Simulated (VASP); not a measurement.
# BaTiO3 (Pm-3m) in VASP: relaxation of cell and atoms with PBEsol

Aim: the relaxation of cell and atoms of BaTiO3 with PBEsol.

Program: VASP 6.6.1. These are calculated values, not measurements. Logs are shortened: lines on timing, memory, paths and dates and some standing lists are left out, and cuts for length are marked.

## (1) Starting point

Symmetry: Pm-3m, No. 221, cubic system. The conventional cell has a = 3.990 Å, b = 3.990 Å, c = 3.990 Å, α = 90.00°, β = 90.00°, γ = 90.00°. Ba (site symmetry m-3m) has 12 O at 2.82 Å as nearest neighbours. Ti (site symmetry m-3m) is surrounded by 6 O at 2.00 Å. Around O (site symmetry 4/mmm) lie 2 Ti at 2.00 Å.

The cell was built by a generator and needn't be a form met in nature.

## (2) Relaxation of cell and atoms, PBEsol

Input file INCAR:

```
SYSTEM = BaTiO3
PREC = Accurate
ENCUT = 600
EDIFF = 1E-6
ISMEAR = 0
SIGMA = 0.02
LREAL = .FALSE.
LASPH = .TRUE.
NELM = 120
ALGO = Fast
ISIF = 3
LWAVE = .FALSE.
LCHARG = .FALSE.
GGA = PS
IBRION = 2
NSW = 40
EDIFFG = -0.005
KPAR = 2
```

Input file KPOINTS:

```
Automatic mesh
0
G
  8 8 8
  0 0 0
```

Input file POSCAR:

```
BaTiO3
1.0
    3.9900000000      0.0000000000      0.0000000000
    0.0000000000      3.9900000000      0.0000000000
    0.0000000000      0.0000000000      3.9900000000
Ba Ti O
1 1 3
Direct
    0.0000000000      0.0000000000      0.0000000000
    0.5000000000      0.5000000000      0.5000000000
    0.5000000000      0.5000000000      0.0000000000
    0.0000000000      0.5000000000      0.5000000000
    0.5000000000      0.0000000000      0.5000000000
```

Potentials or basis: VASP PAW PBE potentials, release 64 (Ba_sv, Ti_sv, O).

Launch:

```sh
$ cat potpaw_PBE.64/Ba_sv/POTCAR potpaw_PBE.64/Ti_sv/POTCAR potpaw_PBE.64/O/POTCAR > POTCAR
$ mpirun -np 2 vasp_std > vasp.out
```

OUTCAR:

```text
SYSTEM = BaTiO3
   PREC = Accurate
   ENCUT = 600
   EDIFF = 1E-6
   ISMEAR = 0
   LREAL = .FALSE.
   LASPH = .TRUE.
   NELM = 120
   ISIF = 3
   GGA = PS
   IBRION = 2
   NSW = 40
   EDIFFG = -0.005

 ion  position               nearest neighbor table
   1  0.000  0.000  0.000-   3 2.82   4 2.82   5 2.82   4 2.82   5 2.82   3 2.82   4 2.82   4 2.82
                             3 2.82   5 2.82   5 2.82   3 2.82   2 3.46   2 3.46   2 3.46   2 3.46
   2  0.500  0.500  0.500-   3 2.00   4 2.00   5 2.00   3 2.00   5 2.00   4 2.00   1 3.46   1 3.46
                             1 3.46   1 3.46   1 3.46   1 3.46   1 3.46   1 3.46
   3  0.500  0.500  0.000-   2 2.00   2 2.00   1 2.82   1 2.82   1 2.82   1 2.82
   4  0.000  0.500  0.500-   2 2.00   2 2.00   1 2.82   1 2.82   1 2.82   1 2.82
   5  0.500  0.000  0.500-   2 2.00   2 2.00   1 2.82   1 2.82   1 2.82   1 2.82

  LATTYP: Found a simple cubic cell.
 ALAT       =     3.9900000000

  Lattice vectors:

 A1 = (   3.9900000000,   0.0000000000,   0.0000000000)
 A2 = (   0.0000000000,   3.9900000000,   0.0000000000)
 A3 = (   0.0000000000,   0.0000000000,   3.9900000000)

Analysis of symmetry for initial positions (statically):
=====================================================================
 Subroutine PRICEL returns:
 Original cell was already a primitive cell.

 Routine SETGRP: Setting up the symmetry group for a
 simple cubic supercell.

 Subroutine GETGRP returns: Found 48 space group operations
 (whereof 48 operations were pure point group operations)
 out of a pool of 48 trial point group operations.

The static configuration has the point symmetry O_h .

Analysis of symmetry for dynamics (positions and initial velocities):
=====================================================================
 Subroutine PRICEL returns:
 Original cell was already a primitive cell.

 Routine SETGRP: Setting up the symmetry group for a
 simple cubic supercell.

 Subroutine GETGRP returns: Found 48 space group operations
 (whereof 48 operations were pure point group operations)
 out of a pool of 48 trial point group operations.

The dynamic configuration has the point symmetry O_h .

 Subroutine INISYM returns: Found 48 space group operations
 (whereof 48 operations are pure point group operations),
 and found     1 'primitive' translations

----------------------------------------------------------------------------------------

                                     Primitive cell

  volume of cell :      63.5212

  direct lattice vectors                    reciprocal lattice vectors
     3.990000000  0.000000000  0.000000000     0.250626566  0.000000000  0.000000000
     0.000000000  3.990000000  0.000000000     0.000000000  0.250626566  0.000000000
     0.000000000  0.000000000  3.990000000     0.000000000  0.000000000  0.250626566

  length of vectors
     3.990000000  3.990000000  3.990000000     0.250626566  0.250626566  0.250626566

  position of ions in fractional coordinates (direct lattice)
     0.000000000  0.000000000  0.000000000
     0.500000000  0.500000000  0.500000000
     0.500000000  0.500000000  0.000000000
     0.000000000  0.500000000  0.500000000
     0.500000000  0.000000000  0.500000000

  ion indices of the primitive-cell ions
   primitive index   ion index
                 1           1
                 2           2
                 3           3
                 4           4
                 5           5

----------------------------------------------------------------------------------------

 KPOINTS: Automatic mesh

Automatic generation of k-mesh.
 Grid dimensions read from file:
 generate k-points for:    8    8    8

 Generating k-lattice:

  Cartesian coordinates                     Fractional coordinates (reciprocal lattice)
     0.031328321  0.000000000  0.000000000     0.125000000  0.000000000  0.000000000
     0.000000000  0.031328321  0.000000000     0.000000000  0.125000000  0.000000000
     0.000000000  0.000000000  0.031328321     0.000000000  0.000000000  0.125000000

  Length of vectors
     0.031328321  0.031328321  0.031328321

  Shift w.r.t. Gamma in fractional coordinates (k-lattice)
     0.000000000  0.000000000  0.000000000

 Subroutine IBZKPT returns following result:
 ===========================================

 Found     35 irreducible k-points:

 Following reciprocal coordinates:
            Coordinates               Weight
  0.000000  0.000000  0.000000      1.000000
  0.125000  0.000000  0.000000      6.000000
  0.250000  0.000000  0.000000      6.000000
  0.375000  0.000000  0.000000      6.000000
  0.500000  0.000000  0.000000      3.000000
  0.125000  0.125000  0.000000     12.000000
[... 16 lines left out ...]
  0.375000  0.375000  0.125000     24.000000
  0.500000  0.375000  0.125000     24.000000
 [... further k-points ...]
   k-points           NKPTS =     35   k-points in BZ     NKDIM =     35   number of bands    NBANDS=     24
   number of dos      NEDOS =    301   number of ions     NIONS =      5
   total plane-waves  NPLWV =  32768
   dimension x,y,z NGX =    32 NGY =   32 NGZ =   32
   dimension x,y,z NGXF=    64 NGYF=   64 NGZF=   64
   ions per type =               1   1   3
   NGX,Y,Z   is equivalent  to a cutoff of  13.33, 13.33, 13.33 a.u.
   NGXF,Y,Z  is equivalent  to a cutoff of  26.67, 26.67, 26.67 a.u.
 SYSTEM =  BaTiO3
   PREC   = accura    normal or accurate (medium, high low for compatibility)
   ISTART =      0    job   : 0-new  1-cont  2-samecut
   ICHARG =      2    charge: 1-file 2-atom 10-const
   ISPIN  =      1    spin polarized calculation?
   LNONCOLLINEAR =      F non collinear calculations
   LSORBIT =      F    spin-orbit coupling
   LASPH  =      T    aspherical Exc in radial PAW
   ENCUT  =  600.0 eV  44.10 Ry    6.64 a.u.   7.97  7.97  7.97*2*pi/ulx,y,z
   NELM   =    120;   NELMIN=  2; NELMDL= -5     # of ELM steps
   EDIFF  = 0.1E-05   stopping-criterion for ELM
   LREAL  =      F    real-space projection
   EDIFFG = -.5E-02   stopping-criterion for IOM
   NSW    =     40    number of steps for IOM
   IBRION =      2    ionic relax: 0-MD 1-quasi-New 2-CG
   NFREE  =      1    steps in history (QN), initial steepest desc. (CG)
   ISIF   =      3    stress and relaxation
   ISYM   =      2    0-nonsym 1-usesym 2-fastsym
   POTIM  = 0.5000    time-step for ionic-motion
   TEBEG  =    0.0;   TEEND  =   0.0 temperature during run
   PSTRESS=    0.0 pullay stress
   NELECT =      40.0000    total number of electrons
   NUPDOWN=      -1.0000    fix difference up-down
   EMIN   =  10.00;   EMAX   =-10.00  energy-range for DOS
   EFERMI =   0.00;   METHOD = LEGACY
   ISMEAR =     0;   SIGMA  =   0.02  broadening in eV -4-tet -1-fermi 0-gaus
   EFERMI_NEDOS =   21; number of points for ismear=-14 and -15
   IALGO  =     68    algorithm
   IMIX   =      4    mixing-type and parameters
     AMIX     =   0.40;   BMIX     =  1.00
     AMIX_MAG =   1.60;   BMIX_MAG =  1.00
  volume/ion in A,a.u.               =      12.70        85.73
  Fermi-wavevector in a.u.,A,eV,Ry     =   1.403208  2.651678 26.789757  1.968992
  Thomas-Fermi vector in A             =   2.525892
   LORBIT       =      0    0 simple, 1 ext, 2 COOP (PROOUT), +10 PAW based schemes
   GGA     = PS    functional components
   LHFCALC =     F    Hartree Fock is set to
   AEXX    =    0.0000 exact exchange contribution
   IVDW    =     0    specifies the selected vdW correction
   LEPSILON=     F    determine dielectric tensor
   LRPA    =     F    only Hartree local field effects (RPA)
 conjugate gradient relaxation of ions
 non-spin polarized calculation
 RMM-DIIS sequential band-by-band and
 Gauss-broadening in eV      SIGMA  =   0.02
  energy-cutoff  :      600.00
  volume of cell :       63.52
 maximum number of plane-waves:      2176
 NGX is ok and might be reduce to    32
   NGX = 15   NGY = 15   NGZ = 15

--------------------------------------- Ionic step        1  -------------------------------------------

 number of electron      39.9999990 magnetization

 Free energy of the ion-electron system (eV)
  ---------------------------------------------------
  ext. energy  EPLUGINS =         0.00000000
  ---------------------------------------------------
  free energy    TOTEN  =       -41.98681348 eV

  energy without entropy =      -41.98681348  energy(sigma->0) =      -41.98681348

------------------------ aborting loop because EDIFF is reached ----------------------------------------

  FORCE on cell =-STRESS in cart. coord.  units (eV):
  Direction    XX          YY          ZZ          XY          YZ          ZX
  --------------------------------------------------------------------------------------
  -------------------------------------------------------------------------------------
  Total       -0.3697417     -0.3697417     -0.3697417      0.0000000      0.0000000     -0.0000000
  in kB       -9.3258908     -9.3258908     -9.3258908      0.0000000      0.0000000     -0.0000000
  external PRESSURE =      -9.3258908 kB  Pullay stress =       0.0000000 kB
[... 102 lines left out ...]
  energy  without entropy=      -41.9878705024  energy(sigma->0) =      -41.98787050

--------------------------------------- Ionic step        4  -------------------------------------------

 number of electron      39.9999987 magnetization

 Free energy of the ion-electron system (eV)
  ---------------------------------------------------
  ext. energy  EPLUGINS =         0.00000000
  ---------------------------------------------------
  free energy    TOTEN  =       -41.98787184 eV

  energy without entropy =      -41.98787184  energy(sigma->0) =      -41.98787184

 E-fermi :   3.9172     XC(G=0): -11.5935

 val. band max:        3.8019418684   @ k =   0.5000   0.5000   0.5000
 cond. band min:       5.5292795642   @ k =   0.0000   0.0000   0.0000
 fundamental gap:      1.7273376958
 Fermi energy:         3.9171641685

 k-point     1 :       0.0000    0.0000    0.0000
  band No.  band energies     occupation
      1     -52.5065      2.00000
      2     -28.8387      2.00000
      3     -28.8387      2.00000
      4     -28.8387      2.00000
      5     -20.9258      2.00000
      6     -13.0465      2.00000
[... 637 lines left out ...]
     23       7.7144      0.00000
     24       9.1584      0.00000

 [... further k-points ...]

------------------------ aborting loop because EDIFF is reached ----------------------------------------

  FORCE on cell =-STRESS in cart. coord.  units (eV):
  Direction    XX          YY          ZZ          XY          YZ          ZX
  --------------------------------------------------------------------------------------
  -------------------------------------------------------------------------------------
  Total       -0.0179869     -0.0179869     -0.0179869      0.0000000      0.0000000     -0.0000000
  in kB       -0.4559613     -0.4559613     -0.4559613      0.0000000      0.0000000     -0.0000000
  external PRESSURE =      -0.4559613 kB  Pullay stress =       0.0000000 kB
[... 20 lines left out ...]
  FREE ENERGIE OF THE ION-ELECTRON SYSTEM (eV)
  ---------------------------------------------------
  free  energy   TOTEN  =       -41.9878718387 eV

  energy  without entropy=      -41.9878718387  energy(sigma->0) =      -41.98787184

 reached required accuracy - stopping structural energy minimisation
```

It took 77 s on 2 MPI ranks of Intel Xeon 6975P-C (Granite Rapids), shared host; peak memory 0.23 GiB.

What came out:

```yaml
Free_energy: -41.9879 eV
Relaxed_volume: 12.64 Å³/atom
Relaxed_cell: a = 3.983 Å, b = 3.983 Å, c = 3.983 Å, α = 90.00°, β = 90.00°, γ = 90.00°
Space_group_after_relaxing_to_0.05_Å: Pm-3m (No. 221)
Energy_gained_by_relaxing: 0.2 meV/atom
Ionic_steps: 4
Pressure_after_relaxing: 0.0 GPa
Band_gap_on_the_k_mesh: 1.73 eV, indirect (least direct gap 1.86 eV)
```

Step by step:
| step | energy change (eV) | largest force (eV/Å) | pressure (GPa) | volume (Å³) |
| --- | --- | --- | --- | --- |
| 1 | 0.0000 | 0.0000 | -0.93 | 63.52 |
| 2 | 0.0000 | 0.0000 | 0.99 | 62.84 |
| 3 | -0.0011 | 0.0000 | 0.06 | 63.18 |
| 4 | -0.0011 | 0.0000 | -0.05 | 63.20 |

Final structure:
```yaml
crystal:
  lattice:
    - [3.98333, 0.00000, 0.00000]
    - [0.00000, 3.98333, 0.00000]
    - [0.00000, 0.00000, 3.98333]
  atoms:
    - { symbol: Ba, position: [0.00000, 0.00000, 0.00000] }
    - { symbol: Ti, position: [0.50000, 0.50000, 0.50000] }
    - { symbol: O, position: [0.50000, 0.50000, 0.00000] }
    - { symbol: O, position: [0.00000, 0.50000, 0.50000] }
    - { symbol: O, position: [0.50000, 0.00000, 0.50000] }
```

Caveat: the PAW data sets were made with another functional, which shifts forces and pressure a little; spin-orbit coupling is left out, which moves the levels of the heavy elements. As with any semilocal functional, this PBEsol gap is likely too small.
